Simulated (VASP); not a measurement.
A run of VASP 6.6.1:

The input POSCAR:

```
MoSe2
1.0
    0.0000000000      3.1517408900      3.1517408900
    3.1517408900      0.0000000000      3.1517408900
    3.1517408900      3.1517408900      0.0000000000
Mo Se
1 2
Direct
    0.0000000000      0.0000000000      0.0000000000
    0.2500000000      0.2500000000      0.2500000000
    0.7500000000      0.7500000000      0.7500000000
```

File INCAR.step1:

```
PREC     = Accurate       # precision mode
ENCUT    = 520            # plane-wave cutoff, eV
EDIFF    = 1E-5           # SCF threshold, eV
ISMEAR   = -1             # smearing method
SIGMA    = 0.05           # smearing width, eV
LREAL    = F              # projectors in reciprocal space
LASPH    = T              # aspherical terms in the spheres
NELM     = 60             # most SCF steps
ALGO     = Normal         # electronic algorithm
ISIF     = 2              # what is computed and relaxed
LWAVE    = T              # write WAVECAR
LCHARG   = F              # write CHGCAR
NBANDS   = 20             # bands
GGA      = PE             # functional
```

Contents of INCAR.step2:

```
PREC     = Accurate       # precision mode
ENCUT    = 520            # plane-wave cutoff, eV
EDIFF    = 1E-6           # SCF threshold, eV
ISMEAR   = -1             # smearing method
SIGMA    = 0.05           # smearing width, eV
LREAL    = F              # projectors in reciprocal space
LASPH    = T              # aspherical terms in the spheres
NELM     = 60             # most SCF steps
ALGO     = Normal         # electronic algorithm
ISIF     = 2              # what is computed and relaxed
LWAVE    = F              # write WAVECAR
LCHARG   = F              # write CHGCAR
GGA      = PE             # functional
LHFCALC  = T              # exact exchange
HFSCREEN = 0.2            # screening, 1/A
AEXX     = 0.25           # exact-exchange fraction
PRECFOCK = Fast         
NBANDS   = 20             # bands
ISTART   = 1
```

File KPOINTS:

```
regular mesh
0
Gamma
  4 4 4
```

Potentials or basis: VASP PAW PBE potentials, release 64 (Mo_sv, Se).

The run is started by

```sh
$ cat potpaw_PBE.64/Mo_sv/POTCAR potpaw_PBE.64/Se/POTCAR > POTCAR
$ cp INCAR.step1 INCAR
$ mpirun -np 1 vasp_std > vasp.out
$ cp INCAR.step2 INCAR
$ mpirun -np 1 vasp_std > vasp.out
```

Hardware: 1 thread of Intel(R) Xeon(R) Platinum 8488C (Sapphire Rapids) (shared host).

**Question.** How long does it take, and how much memory?

**Answer.** Run time: 6.4 min on 1 thread of Intel(R) Xeon(R) Platinum 8488C (Sapphire Rapids), on a shared host, peak memory 0.3 GiB. Counts: scf iterations 8, k points 8.
